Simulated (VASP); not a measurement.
Set up this calculation in VASP 6.6.1, as the native input.

```yaml
Task: work function
Functional: LDA
Potentials_or_basis: VASP PAW LDA potentials, release 64 (S, Mo_sv)
Cutoff: 520 eV
k_mesh: 10 × 10 × 1
Occupations: fermi-dirac, width 0.05 eV
Spin: no spin polarisation
Further_INCAR_settings: ALGO = Fast; EDIFF = 1e-06
```

The structure of MoS2 lies in POSCAR:

```
MoS2
1.0
    3.1600000000      0.0000000000      0.0000000000
   -1.5800000000      2.7366402760      0.0000000000
    0.0000000000      0.0000000000     21.1300000000
S Mo
2 1
Direct
    0.6666666667      0.3333333333      0.4259346900
    0.6666666667      0.3333333333      0.5740653100
    0.3333333333      0.6666666667      0.5000000000
```

The cell was built by a generator and needn't be a form met in nature.

These files were run (other wordings do the same):

INCAR

```
PREC = Accurate ; ENCUT = 520
EDIFF = 1E-6 ; ISMEAR = -1
SIGMA = 0.05 ; LREAL = False
LASPH = True ; NELM = 60
ALGO = Fast ; ISIF = 2
LWAVE = False ; LCHARG = True
GGA = CA ; LELF = True
LVHAR = True ; LVACPOTAV = True
```

KPOINTS

```
Automatic mesh
0
Gamma
  10 10 1
```

Potentials or basis: VASP PAW LDA potentials, release 64 (S, Mo_sv).

The run is started by

```bash
$ cat potpaw_LDA.64/S/POTCAR potpaw_LDA.64/Mo_sv/POTCAR > POTCAR
$ mpirun -np 1 vasp_std > vasp.out
```

Results of the run:

```yaml
Largest_force: 0.483 eV/Å
Band_gap_on_the_k_mesh: 1.95 eV, indirect (least direct gap 2.01 eV)
```

Wall time 51 s on 1 thread of Intel(R) Xeon(R) Platinum 8259CL CPU @ 2.50GHz (Skylake/Cascade Lake), on a shared host, peak memory 0.24 GiB.
